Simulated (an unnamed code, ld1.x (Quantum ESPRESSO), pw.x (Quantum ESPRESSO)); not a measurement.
terbium: does the ultrasoft potential hold in the solid?

| Quantity | Value |
| --- | --- |
| Element | terbium |
| Generator | ld1.x (Quantum ESPRESSO) 7.5 |
| Type | ultrasoft |
| Functional | PBEsol |
| Relativity | scalar-relativistic |
| Frozen core | [Kr] 4d10 |
| Valence charge | 19 |
| Reference configuration | 4f9 5s2 5p6 5d0 6s2 6p0 |
| Partial waves | 5s (bound): rcut 2.30, rcutus 2.55 bohr; 6s (bound): rcut 2.30, rcutus 2.55 bohr; 5p (bound): rcut 2.10, rcutus 2.25 bohr; 6p (bound, empty): rcut 2.10, rcutus 2.25 bohr; 5d (bound, empty): rcut 2.05, rcutus 2.70 bohr; 5d channel at 4.7 Ry: rcut 2.05, rcutus 2.70 bohr; 4f (bound): rcut 1.20, rcutus 1.50 bohr; 4f channel at 0.3 Ry: rcut 1.20, rcutus 1.50 bohr |
| Local potential | all-electron potential smoothed inside 2.35 bohr (lloc = -2) |
| Core correction | Bessel-smoothed model core inside 0.85 bohr |
| Augmentation charge | PSQ, radius 1.20 bohr |

Crystal test: fcc Tb in pw.x 7.5, no spin, 12³ k-points, Fermi–Dirac smearing 0.01 Ry, cutoffs 145/900 Ry. The reference is all-electron LAPW (unnamed code) with the same functional, mesh and smearing; V0 and B0 come from Birch–Murnaghan fits to the pressures at five volumes. Errors are pseudo minus all-electron; Δ is the rms difference of the E(V) curves that follow from these fits, minima aligned, over ±6 % about the mean V0. Mesh and smearing are coarse, so the numbers serve the comparison and aren't converged zero-temperature values; the lattice is a test structure that the element need not adopt. Spin polarisation and strong correlation are left out, which matters for this element.

| V (Å³/atom) | P all-electron (GPa) | P pseudo (GPa) |
| --- | --- | --- |
| 27.409 | 0.90 | 2.54 |
| 28.131 | 0.42 | 1.94 |
| 28.852 | -0.02 | 1.56 |
| 29.573 | -0.42 | 1.31 |
| 30.295 | -0.78 | 1.06 |

All-electron: a0 = 4.866 Å (V0 = 28.81 Å³/atom), B0 = 16.8 GPa.

Pseudopotential: mean pressure error (GPa): +1.66. The pressure does not cross zero within the volumes sampled, so no fit is given. This is a poor potential for the solid. Atomic configuration tests: test run stopped at test 3 of 7 (negative rho).

**Question.** At the middle volume, how do free energy and pressure move when the wave cutoff is lowered (ecutrho held at 900 Ry)?

**Answer.**

```tsv
cutoff (Ry)	shift of F (meV/atom)	shift of P (GPa)
65	+126.2	-0.78
87	+47.4	-1.51
116	+9.7	-0.00
```

Input at the middle volume:

```
&control
  calculation='scf', prefix='x', pseudo_dir='./', outdir='./tmp', tstress=.true., disk_io='none'
/
&system
  ibrav=0, nat=1, ntyp=1, ecutwfc=145, ecutrho=900, nbnd=18,
  occupations='smearing', smearing='fd', degauss=0.01
/
&electrons
  conv_thr=1e-09, mixing_beta=0.4, electron_maxstep=70
/
ATOMIC_SPECIES
Tb 1.0 Tb.UPF
CELL_PARAMETERS angstrom
  0.00000000 2.43434415 2.43434415
  2.43434415 0.00000000 2.43434415
  2.43434415 2.43434415 0.00000000
ATOMIC_POSITIONS crystal
Tb 0.0000 0.0000 0.0000
K_POINTS automatic
12 12 12 0 0 0
```

```bash
pw.x < Tb.scf.in > Tb.scf.out
```

Lines of the output:

```
Message from routine setup:
     using ibrav=0 with symmetry is DISCOURAGED, use correct ibrav instead
     lattice parameter (alat)  =       6.5057  a.u.
     unit-cell volume          =     194.7029 (a.u.)^3
     number of electrons       =        19.00
     number of Kohn-Sham states=           18
     kinetic-energy cutoff     =     145.0000  Ry
     charge density cutoff     =     900.0000  Ry
     scf convergence threshold =      1.0E-09
     Exchange-correlation= PBESOL
     number of k points=    72  Fermi-Dirac smearing, width (Ry)=  0.0100
     iteration #  1     ecut=   145.00 Ry     beta= 0.40
     negative rho (up, down):  1.912E-02 0.000E+00
     total energy              =    -336.85285932 Ry
     estimated scf accuracy    <       8.46156276 Ry
     iteration #  2     ecut=   145.00 Ry     beta= 0.40
     total energy              =    -341.70922645 Ry
     estimated scf accuracy    <      25.70657045 Ry
     iteration #  3     ecut=   145.00 Ry     beta= 0.40
     total energy              =    -341.26535146 Ry
     estimated scf accuracy    <       8.64903925 Ry
     iteration #  4     ecut=   145.00 Ry     beta= 0.40
     total energy              =    -341.56873373 Ry
     estimated scf accuracy    <       0.33516285 Ry
     iteration #  5     ecut=   145.00 Ry     beta= 0.40
     total energy              =    -341.59047999 Ry
     estimated scf accuracy    <       0.00976052 Ry
     iteration #  6     ecut=   145.00 Ry     beta= 0.40
     total energy              =    -341.60366098 Ry
     estimated scf accuracy    <       0.29675251 Ry
     iteration #  7     ecut=   145.00 Ry     beta= 0.40
     total energy              =    -341.59193123 Ry
     estimated scf accuracy    <       0.16470011 Ry
     iteration #  8     ecut=   145.00 Ry     beta= 0.40
     total energy              =    -341.59728200 Ry
     estimated scf accuracy    <       0.00588369 Ry
     [... 8 iterations left out ...]
     iteration # 17     ecut=   145.00 Ry     beta= 0.40
     total energy              =    -341.59707483 Ry
     estimated scf accuracy    <       0.00000019 Ry
     iteration # 18     ecut=   145.00 Ry     beta= 0.40
     total energy              =    -341.59707476 Ry
     estimated scf accuracy    <       0.00000023 Ry
     iteration # 19     ecut=   145.00 Ry     beta= 0.40
     total energy              =    -341.59707477 Ry
     estimated scf accuracy    <       0.00000005 Ry
     iteration # 20     ecut=   145.00 Ry     beta= 0.40
     total energy              =    -341.59707478 Ry
     estimated scf accuracy    <       0.00000007 Ry
     iteration # 21     ecut=   145.00 Ry     beta= 0.40
     total energy              =    -341.59707478 Ry
     estimated scf accuracy    <          1.1E-09 Ry
     iteration # 22     ecut=   145.00 Ry     beta= 0.40
     total energy              =    -341.59707478 Ry
     estimated scf accuracy    <          3.6E-09 Ry
     iteration # 23     ecut=   145.00 Ry     beta= 0.40
     total energy              =    -341.59707478 Ry
     estimated scf accuracy    <          1.6E-09 Ry
     iteration # 24     ecut=   145.00 Ry     beta= 0.40
     the Fermi energy is    13.5448 ev
!    total energy              =    -341.59707478 Ry
     estimated scf accuracy    <          2.4E-11 Ry
     smearing contrib. (-TS)   =      -0.08228817 Ry
     The total energy is F=E-TS. E is the sum of the following terms:
     one-electron contribution =    -113.80507192 Ry
     hartree contribution      =      80.13472934 Ry
     xc contribution           =    -127.94797511 Ry
     ewald contribution        =    -179.89646892 Ry
     convergence has been achieved in  24 iterations
          total   stress  (Ry/bohr**3)                   (kbar)     P=       15.63
     Message from routine punch:
     Nothing written, as per user request (disk_io='none')
```

The run at the middle volume (72 k-points, 24 iterations) took about 6.4 min on one core of a shared host (Neoverse-V1, 32 threads, 247 GiB, load 14).
